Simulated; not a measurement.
The guess for GaAs₂ was proposed by analogy with related compounds (R-3m, No. 166). Its size is a guess.

```
Ga As
1.0
     1.95000    1.12583   10.16667
    -1.95000    1.12583   10.16667
     0.00000   -2.25167   10.16667
Ga As
2 4
Cartesian
  0.0000 0.0000 22.4206
  0.0000 0.0000 8.0795
  0.0000 0.0000 24.8697
  0.0000 0.0000 11.2149
  0.0000 0.0000 5.6303
  0.0000 0.0000 19.2852
```

Theory: DFT PBE, scalar-relativistic, plane waves, PAW. Cutoff 420 eV, Gaussian smearing, Γ-centred meshes. Cell and atoms relax first on a coarse mesh, the cell is then made exact in the group found at 0.06 to 0.08 Å, and last on a converged mesh; the steps can't lower the symmetry of their start. No spin polarisation.

A guess keeps its type if space group and coordination stay and the shape of the cell changes little (axis ratios within about 15 %, angles within 6°); the volume may change.

Q: Does it keep its structure type, or change into something else?

A: It keeps its type. The symmetry stays R-3m (No. 166). The volume per atom grows by 13.4 %, from 22.3 to 25.3 Å³. The shortest distance goes from 2.45 Å (Ga–As) to 2.43 Å (Ga–As). The ratio c/a of the conventional cell changes by a factor of 1.03. Counting neighbours within 15 % of an atom's shortest distance, the start has As 3/4, Ga 4 and the end As 3/4, Ga 4.

The zero of energy is the elements' standard structures at the same level; no fitted shifts are applied.

Q: At what energy does it end?

A: 0.00 eV/atom. The formation energy is too near zero to say whether this cell lies below the elements.

The last run used a 12×12×12 mesh for its 6-atom cell and Gaussian smearing of 0.10 eV. The k mesh leaves some 4 meV/atom of noise in the energy of each metallic cell. No dispersion correction is applied, so the spacing and binding between layers, chains or molecules are poorly described. The reference form of As is held partly by dispersion forces, which this level lacks. A structure relaxed within its symmetry needn't be a true minimum. Another cell of the same search, in P-3m1, lies 34 meV/atom lower, so this cell isn't the stable form at this level.

In counts of neighbours, a slash parts the counts of unlike sites.

Time and hardware: 3 of the runs behind this (PBE cell relaxation; inputs of 6 atoms) took 34 s to 8.7 min of wall time each, on one thread of Intel Xeon Platinum 8488C (Sapphire Rapids). Launch command: `dft run input.yaml --threads 1 --pin off --max-ram 2560MiB --backend cpu --events-out ev --progress --plain --runs-dir out`. The hosts were shared, so the times are rough. The program was a development build.
